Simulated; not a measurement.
ZrO2 with arsenic replacing O — gradients around a point defect

Defect: arsenic replacing O, cell charge -1, 48 atoms; a supercell of ZrO2 (baddeleyite type, P2_1/c) built from a Materials Project structure (computed, not necessarily an observed phase), with the ions relaxed around the defect (PBE).

```yaml
crystal:
  lattice:
    - [-6.02785, 5.22811, 5.25757]
    - [4.28012, -5.22811, 5.25757]
    - [6.02785, 5.22811, -5.25757]
  atoms:
    - { symbol: Zr, position: [0.88840, 0.76250, 0.84330] }
    - { symbol: Zr, position: [0.37136, 0.25574, 0.83352] }
    - { symbol: Zr, position: [0.37590, 0.75440, 0.33943] }
    - { symbol: Zr, position: [0.84036, 0.24075, 0.32901] }
    - { symbol: Zr, position: [0.46581, 0.53843, 0.66560] }
    - { symbol: Zr, position: [0.91605, 0.00472, 0.63095] }
    - { symbol: Zr, position: [0.91369, 0.49870, 0.13095] }
    - { symbol: Zr, position: [0.40740, 0.00451, 0.12702] }
    - { symbol: Zr, position: [0.58384, 0.49933, 0.36574] }
    - { symbol: Zr, position: [0.07631, 0.97303, 0.36157] }
    - { symbol: Zr, position: [0.07925, 0.48709, 0.86433] }
    - { symbol: Zr, position: [0.58190, 0.00008, 0.86569] }
    - { symbol: Zr, position: [0.12973, 0.24281, 0.15842] }
    - { symbol: Zr, position: [0.62199, 0.74240, 0.16139] }
    - { symbol: Zr, position: [0.62757, 0.24167, 0.65771] }
    - { symbol: Zr, position: [0.12416, 0.73618, 0.65247] }
    - { symbol: O, position: [0.49395, 0.45617, 0.11250] }
    - { symbol: O, position: [0.00854, 0.94853, 0.11456] }
    - { symbol: O, position: [0.97502, 0.45207, 0.61345] }
    - { symbol: O, position: [0.50644, 0.95503, 0.61505] }
    - { symbol: O, position: [0.33984, 0.20670, 0.20744] }
    - { symbol: O, position: [0.83239, 0.69828, 0.19731] }
    - { symbol: O, position: [0.84087, 0.20089, 0.71184] }
    - { symbol: O, position: [0.34836, 0.71987, 0.71166] }
    - { symbol: As, position: [0.14760, 0.31771, 0.45209] }
    - { symbol: O, position: [0.63794, 0.78578, 0.40536] }
    - { symbol: O, position: [0.63972, 0.28655, 0.90612] }
    - { symbol: O, position: [0.13993, 0.78385, 0.90067] }
    - { symbol: O, position: [0.63553, 0.47109, 0.60548] }
    - { symbol: O, position: [0.11805, 0.96225, 0.60008] }
    - { symbol: O, position: [0.11633, 0.45895, 0.10175] }
    - { symbol: O, position: [0.60523, 0.95603, 0.09451] }
    - { symbol: O, position: [0.38955, 0.54170, 0.39526] }
    - { symbol: O, position: [0.86092, 0.02104, 0.38951] }
    - { symbol: O, position: [0.88243, 0.53514, 0.89926] }
    - { symbol: O, position: [0.37710, 0.04138, 0.89515] }
    - { symbol: O, position: [0.86155, 0.71771, 0.59105] }
    - { symbol: O, position: [0.37931, 0.20619, 0.60165] }
    - { symbol: O, position: [0.35539, 0.71036, 0.09283] }
    - { symbol: O, position: [0.85383, 0.21111, 0.09414] }
    - { symbol: O, position: [0.68316, 0.81932, 0.80663] }
    - { symbol: O, position: [0.15902, 0.29379, 0.79348] }
    - { symbol: O, position: [0.16329, 0.78614, 0.29636] }
    - { symbol: O, position: [0.64168, 0.29223, 0.27457] }
    - { symbol: O, position: [0.50816, 0.54770, 0.89005] }
    - { symbol: O, position: [0.00887, 0.04341, 0.88272] }
    - { symbol: O, position: [0.97832, 0.54407, 0.37870] }
    - { symbol: O, position: [0.50796, 0.04665, 0.38170] }
```

Atoms are numbered from 1 in the order listed; like atoms form one site, named after its first atom.

The defect sits at fractional position (0.1476, 0.3177, 0.4521).

Level of theory: DFT, r2SCAN, plane waves and PAW, scalar-relativistic, 500 eV cutoff, Γ-centred 3×3×3 k-points, Fermi–Dirac smearing 0.01 eV, cell charge -1.

V_zz is the principal component of the electric field gradient with the largest magnitude, η = (V_xx − V_yy)/V_zz and C_Q = eQV_zz/h.

Moments used: Q(75As) = 311.0 mb; Q(91Zr) = -176.0 mb; Q(17O) = -25.58 mb.

The last gradient column comes from a run on the pure host: its own cell of 12 atoms at the same lattice, r2SCAN, 5×5×5 k-points, ions relaxed with PBE. Small differences can come from the two k-meshes.

(1) List the sites by distance from the defect with their parameters.

Answers

(1) The run is not spin-polarised.

| site | atoms alike | distance (Å) | to the next image (Å) | V_zz (10²¹ V/m²) | η | C_Q (MHz) | V_zz (η) in the pure host |
| --- | --- | --- | --- | --- | --- | --- | --- |
| As | 1 | 0.00 | 8.56 | 8.65 | 0.99 | 65.1 | O 1.14 (0.78) |
| Zr5 | 1 | 2.38 | 6.43 | -10.50 | 0.59 | 44.7 | 5.48 (0.08) |
| Zr4 | 1 | 2.43 | 7.22 | -14.01 | 0.99 | 59.6 | 5.48 (0.08) |
| Zr10 | 1 | 2.52 | 6.17 | -9.73 | 0.71 | 41.4 | 5.48 (0.08) |
| Zr13 | 1 | 2.56 | 7.07 | 8.25 | 0.12 | -35.1 | 5.48 (0.08) |
| O34 | 1 | 2.75 | 7.06 | -2.06 | 0.08 | 1.28 | 1.14 (0.78) |
| O38 | 1 | 2.76 | 6.63 | -0.95 | 0.84 | 0.590 | 1.14 (0.78) |
| O24 | 1 | 2.77 | 6.40 | 1.75 | 0.84 | -1.08 | 1.08 (0.73) |
| O33 | 1 | 2.88 | 7.60 | 1.57 | 0.92 | -0.974 | 1.14 (0.78) |
| Zr8 | 1 | 5.23 | 5.61 | 8.29 | 0.18 | -35.3 | 5.48 (0.08) |
| O35 | 1 | 5.71 | 5.76 | 0.92 | 0.70 | -0.571 | 1.14 (0.78) |

The nearest sites are listed, then the nearest (where missing) and the farthest of each element: 11 of 48 sites, with |V_zz| up to 7.93 on the others.

Against the pure host, among the host's own atoms, the gradient tensor moves most on Zr5 at 2.38 Å, by 13.77 along its most changed direction (V_zz from 5.48 to -10.50); on O35, the farthest listed (5.71 Å), it moves by 0.54. On Zr4, Zr10, O34 and O38 the largest value lies along another axis than in the host, so the two V_zz can't be compared directly.

The impurity has 4 Zr at 2.38–2.56 Å.

The defect repeats with the cell of 48 atoms, so it feels its images. Zr8 and O35 lie about as near to a second image as to the first, so V_zz and η there (zeros too) aren't those beside a lone defect. A uniform background compensates the cell's charge. Without spin–orbit coupling (the program notes it for Zr) the gradients can shift by some per cent, and by up to a factor of two, as the program warns. The cell keeps the host's lattice, and with the defect in it the r2SCAN pressure is 5 GPa (in a charged cell this depends on the convention for the mean potential). Where η is near 1 the sign of V_zz means little.

Cost: of two timed runs behind this (inputs of 12 to 48 atoms), the shorter took 73 s of wall time and the longer 3.5 min, on 1 to 4 threads of Arm Neoverse V2. Launch command of the longer: `dft run input.yaml --threads 4 --pin off --max-ram 8192MiB --backend cpu --events-out ev --progress --plain --runs-dir out`. The machines were shared, and the program was a development build.
